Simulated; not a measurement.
The cell is In₃GaN₄ as one 8-atom ordering (Pm) on the wurtzite lattice; cell and atoms were relaxed with r2SCAN. Space group Pm (No. 6), monoclinic; conventional cell a = 5.590 Å, b = 3.447 Å, c = 6.003 Å, β = 90.1°, 14.46 Å³ an atom. Around Ga lie 4 N at 1.95–2.03 Å; around In lie 4 N at 2.15–2.21 Å; around In lie 4 N at 2.13–2.19 Å; around In lie 4 N at 2.12–2.16 Å; around N lie 1 Ga at 1.95 Å and 3 In at 2.14 Å; around N lie 4 In at 2.12–2.15 Å; around N lie 2 Ga at 2.03 Å and 2 In at 2.19–2.21 Å; around N lie 1 Ga at 1.96 Å and 3 In at 2.16 Å.

```
CELL_PARAMETERS angstrom
5.59035 0.00000 -0.00451
0.00000 3.44710 0.00000
-0.00479 0.00000 6.00319
ATOMIC_POSITIONS crystal
Ga 0.00005 0.00000 0.66467
In 0.00191 0.50000 0.16559
In 0.50218 0.50000 0.82687
In 0.50141 0.00000 0.34097
N 0.65190 0.00000 0.66863
N 0.61715 0.50000 0.16460
N 0.11039 0.50000 0.81258
N 0.11500 0.00000 0.35608
```

3 runs of the program on this cell differ in the functional (and in the settings that go with it). Levels are in eV from each run's valence top; v1 is the last filled band, c1 the first empty one.

Run A, mean stress +4.4 GPa (compression positive):
```tsv
point	v5	v3	v1	c1	c2	c3
Γ	-1.01	-0.15	0.00	0.05	2.93	4.01
Z	-3.35	-1.77	-1.56	4.51	4.83	5.25
D	-2.35	-1.82	-0.86	3.73	4.12	4.40
B	-1.53	-0.66	-0.33	2.50	2.65	4.58
A	-1.53	-0.99	-0.93	3.30	3.70	3.76
E	-1.65	-1.51	-1.41	3.24	3.50	3.64
```

Run B, mean stress 0.0 GPa (compression positive):
```tsv
point	v5	v3	v1	c1	c2	c3
Γ	-1.03	-0.15	0.00	0.34	3.38	4.46
Z	-3.41	-1.80	-1.59	4.96	5.29	5.66
D	-2.41	-1.85	-0.88	4.17	4.55	4.86
B	-1.57	-0.67	-0.34	2.85	3.00	5.06
A	-1.56	-1.02	-0.96	3.68	4.10	4.16
E	-1.69	-1.55	-1.45	3.63	3.93	4.07
```

Run C, mean stress -1.1 GPa (compression positive):
```tsv
point	v5	v3	v1	c1	c2	c3
Γ	-1.08	-0.13	0.00	1.04	4.16	5.29
Z	-3.61	-1.91	-1.68	5.82	6.11	6.41
D	-2.54	-1.95	-0.93	4.99	5.29	5.63
B	-1.68	-0.69	-0.37	3.61	3.77	5.90
A	-1.64	-1.09	-1.03	4.48	4.91	4.98
E	-1.78	-1.64	-1.52	4.33	4.65	4.78
```

**Question.** Match the runs to PBE, r2SCAN, HSE06.

**Answer.** A is PBE, B is r2SCAN, C is HSE06. In order of the gap: PBE 0.05, r2SCAN 0.34, HSE06 1.04 eV. The stress vanishes for r2SCAN, which relaxed the cell.

Values at 0 K without nuclear motion; spin polarisation is off, and the phase may be a hypothetical one.

The runs are scalar-relativistic, without spin-orbit coupling.

The program warns that its thresholds are loose for a hybrid's stress.

Gaps or overlaps of about a tenth of an eV are at the limit of these meshes: between the points read a gap can be smaller or closed.

The meshes of the hybrids are coarse, so their gaps aren't converged to the digits shown.

Wall time of the runs with 8 atoms in the input: PBE band structure, 17 s; r2SCAN single point, 25 s; PBE relaxation, 52 s; r2SCAN relaxation, 58 s; HSE06 single point, 2.5 min. They ran on 4 threads of Arm Neoverse V2. Launch command: `dft run input.yaml --threads 4 --pin off --max-ram 6451MiB --backend cpu --events-out ev --progress --plain --runs-dir out`. The times give a sense of scale, and aren't a controlled comparison. The hosts were shared, so the times are rough. The program was a development build.
